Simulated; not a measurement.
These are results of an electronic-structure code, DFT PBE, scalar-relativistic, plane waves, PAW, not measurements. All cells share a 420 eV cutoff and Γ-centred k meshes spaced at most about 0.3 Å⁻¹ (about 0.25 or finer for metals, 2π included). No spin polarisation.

Temperature and zero-point effects are left out.

Two relaxed structures of Mg2ZnS3:

A. Space group P4/mmm (No. 123), tetragonal, a = 3.572 Å, c = 10.565 Å. Mg is surrounded by 1 S at 2.30 Å and 4 S at 2.65 Å; Zn has 2 S at 2.20 Å; S on a site of symmetry 4/mmm has 2 Mg at 2.30 Å; S on a site of symmetry 4mm is surrounded by 1 Zn at 2.20 Å and 4 Mg at 2.65 Å.

B. Space group P6/mmm (No. 191), hexagonal, a = 6.505 Å, c = 3.534 Å. Mg is surrounded by 6 S at 2.58 Å, 2 Mg at 3.53 Å, 3 Mg at 3.76 Å and 3 Zn at 3.76 Å; around Zn lie 2 Zn at 3.53 Å, 12 S at 3.70 Å and 6 Mg at 3.76 Å (long contacts); around S lie 4 Mg at 2.58 Å, 4 S at 3.25 Å, 2 S at 3.53 Å and 4 Zn at 3.70 Å.

Question: Which would you expect to be lower, and how large is the difference?

Answer: A is lower, by 296 meV/atom. A has space group P4/mmm (No. 123), 22.5 Å³/atom and no gap on its mesh; B has space group P6/mmm (No. 191), 21.6 Å³/atom and no gap. Counting S atoms around Mg and Zn (those within 1.25 times the shortest such distance or 1.15 times the sum of covalent radii; a plus sign parts nearer from farther groups; the shortest distance is added where it is long for a bond), A has Mg 1+4, Zn 2 and B has Mg 6, Zn 12 from 3.7 Å. The lower one is the more open, so pressure narrows the difference. Both come from invented guesses. The lowest form computed isn't among them: it has space group P-4m2 (No. 115), 24.1 Å³/atom and lies 265 meV/atom below the best shown.

The zero gap of P4/mmm, P6/mmm may come from the functional, which often closes small gaps. Cells relaxed within their symmetry can be saddle points. Some types were kept out of the candidates beforehand, so the set may lack a known form.
